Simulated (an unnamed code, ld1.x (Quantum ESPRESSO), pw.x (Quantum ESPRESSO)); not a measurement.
**From atom to crystal: TM potential for silicon (Si)**

silicon, norm-conserving Troullier–Martins (Kleinman–Bylander form), made with ld1.x (Quantum ESPRESSO) 7.5 (PBE, scalar-relativistic). Core [Ne], reference 3s2 3p2. Waves: 3s (bound): rc 1.35 bohr; 3d channel at 0.45 Ry: rc 2.60 bohr; 3p (bound): rc 2.40 bohr. Local part: the p channel. Core correction: none.

Atomic tests: cutoffs needed: 35 Ry and 80 Ry (the cutoffs (Ry, on a coarse ladder) from which the occupation-weighted sum of valence levels, in a spherical-Bessel basis at the reference potential, stays within 10 and 1 mRy of its value at 400 Ry); ghost test: no extra level below or beside the all-electron valence levels (s, d, p, f tested) (spherical-Bessel basis up to 400 Ry, 20 bohr box); largest excitation error: +68 meV (all-electron minus pseudo) for 3s1 3p0, out of 7 test configurations.

Crystal test: diamond Si in pw.x 7.5, no spin, 8³ k-points, Fermi–Dirac smearing 0.01 Ry, cutoffs 100/400 Ry. The reference is all-electron LAPW (unnamed code) with the same functional, mesh and smearing; V0 and B0 come from Birch–Murnaghan fits to the pressures at five volumes. Errors are pseudo minus all-electron; Δ is the rms difference of the E(V) curves that follow from these fits, minima aligned, over ±6 % about the mean V0. Mesh and smearing are coarse, so the numbers serve the comparison and aren't converged zero-temperature values; the lattice is a test structure that the element need not adopt.

| V (Å³/atom) | P all-electron (GPa) | P pseudo (GPa) |
| --- | --- | --- |
| 19.440 | 5.01 | 4.99 |
| 19.951 | 2.31 | 2.33 |
| 20.463 | -0.05 | -0.02 |
| 20.975 | -2.12 | -2.07 |
| 21.486 | -3.93 | -3.86 |

All-electron: a0 = 5.469 Å (V0 = 20.45 Å³/atom), B0 = 88.5 GPa.

Pseudopotential: mean pressure error (GPa): +0.03; a0 (Å): 5.470; a0 error (%): +0.01; B0 error (%): -1.0; Δ (meV/atom): 0.2. The largest radius (2.60 bohr) exceeds half the bond length (2.24 bohr), so the spheres overlap, which is one possible source of error among others.

Problem. At the middle volume, how do free energy and pressure move when the wave cutoff is lowered (ecutrho kept at four times it)?

Solution.

```csv
cutoff (Ry),shift of F (meV/atom),shift of P (GPa)
45,+23.6,-0.11
60,+18.6,-0.30
80,+2.0,-0.16
```

Input at the middle volume:

```
&control
  calculation='scf', prefix='x', pseudo_dir='./', outdir='./tmp', tstress=.true., disk_io='none'
/
&system
  ibrav=0, nat=2, ntyp=1, ecutwfc=100, ecutrho=400, nbnd=11,
  occupations='smearing', smearing='fd', degauss=0.01
/
&electrons
  conv_thr=1e-09, mixing_beta=0.4, electron_maxstep=70
/
ATOMIC_SPECIES
Si 1.0 Si.UPF
CELL_PARAMETERS angstrom
  0.00000000 2.73520428 2.73520428
  2.73520428 0.00000000 2.73520428
  2.73520428 2.73520428 0.00000000
ATOMIC_POSITIONS crystal
Si 0.0000 0.0000 0.0000
Si 0.2500 0.2500 0.2500
K_POINTS automatic
8 8 8 0 0 0
```

```bash
pw.x < Si.scf.in > Si.scf.out
```

Lines of the output:

```
Message from routine setup:
     using ibrav=0 with symmetry is DISCOURAGED, use correct ibrav instead
     lattice parameter (alat)  =       7.3098  a.u.
     unit-cell volume          =     276.1823 (a.u.)^3
     number of electrons       =         8.00
     number of Kohn-Sham states=           11
     kinetic-energy cutoff     =     100.0000  Ry
     charge density cutoff     =     400.0000  Ry
     scf convergence threshold =      1.0E-09
     Exchange-correlation= PBE
     number of k points=    29  Fermi-Dirac smearing, width (Ry)=  0.0100
     iteration #  1     ecut=   100.00 Ry     beta= 0.40
     total energy              =     -15.76391496 Ry
     estimated scf accuracy    <       0.05477943 Ry
     iteration #  2     ecut=   100.00 Ry     beta= 0.40
     total energy              =     -15.76207839 Ry
     estimated scf accuracy    <       0.01534951 Ry
     iteration #  3     ecut=   100.00 Ry     beta= 0.40
     total energy              =     -15.76285411 Ry
     estimated scf accuracy    <       0.00024635 Ry
     iteration #  4     ecut=   100.00 Ry     beta= 0.40
     total energy              =     -15.76286814 Ry
     estimated scf accuracy    <       0.00000080 Ry
     iteration #  5     ecut=   100.00 Ry     beta= 0.40
     total energy              =     -15.76286864 Ry
     estimated scf accuracy    <       0.00000007 Ry
     iteration #  6     ecut=   100.00 Ry     beta= 0.40
     total energy              =     -15.76286866 Ry
     estimated scf accuracy    <          1.2E-09 Ry
     iteration #  7     ecut=   100.00 Ry     beta= 0.40
     the Fermi energy is     6.2820 ev
!    total energy              =     -15.76286866 Ry
     estimated scf accuracy    <          2.2E-10 Ry
     smearing contrib. (-TS)   =      -0.00027146 Ry
     The total energy is F=E-TS. E is the sum of the following terms:
     one-electron contribution =       4.58468118 Ry
     hartree contribution      =       1.11343631 Ry
     xc contribution           =      -4.78586062 Ry
     ewald contribution        =     -16.67485408 Ry
     convergence has been achieved in   7 iterations
          total   stress  (Ry/bohr**3)                   (kbar)     P=       -0.16
     Message from routine punch:
     Nothing written, as per user request (disk_io='none')
```

The run at the middle volume (29 k-points, 7 iterations) took about 15 s on one core of a shared host (Neoverse-V2, 96 threads, 742 GiB, load 58).
